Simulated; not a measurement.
The elements of this relaxed trial crystal are hidden behind letters.

```
lattice vectors (Å)
   4.8859    0.0000    0.0000
  -2.4430    4.2313    0.0000
   0.0000    0.0000    3.1811
fractional positions
X 0.6667 0.3333 0.0000
Z 0.0000 0.0000 0.5000
```

All numbers below come from an electronic-structure code, DFT PBE, scalar-relativistic, plane waves, PAW. Cutoff 420 eV, Γ-centred 6×6×4 mesh (6-atom cell), Gaussian smearing of 0.10 eV, no spin polarisation.

* Space group: P-6m2 (No. 187)
* Conventional cell: a = 4.886 Å, c = 3.181 Å
* Volume per atom: 32.88 Å³
* Density: 3.80 g/cm³
* Formation energy: −0.64 eV/atom
* Gap on the 6×6×4 mesh of the 6-atom cell: 0 eV (a metal)

Energies are uncorrected and count from the elements' standard states at the same level.

Question: X is an s-block element of period 3 and Z is a p-block element of period 5. Which elements are they?

Answer: X = Na, Z = Te, so the formula is NaTe. Density times volume gives a mean mass of 3.80 × 32.88/1.6605 = 75.2 u per atom, and this set has 75.3 u. Among the elements that the hints allow, noble gases aside, only these give it. Around Na lie 2 Na at 3.18 Å and 6 Te at 3.24 Å; Te has 2 Te at 3.18 Å and 6 Na at 3.24 Å.

Spin–orbit coupling, which can matter for Te, is left out. An odd number of electrons in the primitive cell allows no gap without spin; a larger cell or a magnetic state could open one. The cell is a metal run without spin; a magnetic state may lie lower. A structure relaxed within its symmetry needn't be a true minimum. Another cell of the same search, in P6_3/mmc, lies 62 meV/atom lower, so this cell isn't the stable form at this level.

Cost: 3 of the runs behind this (PBE cell relaxation; inputs of 6 to 12 atoms) took 72 s to 8.5 min of wall time each, on one thread of Arm Neoverse V2. Launch command: `dft run input.yaml --threads 1 --pin off --max-ram 2560MiB --backend cpu --events-out ev --progress --plain --runs-dir out`. The hosts were shared, so the times are rough. The program was a development build.
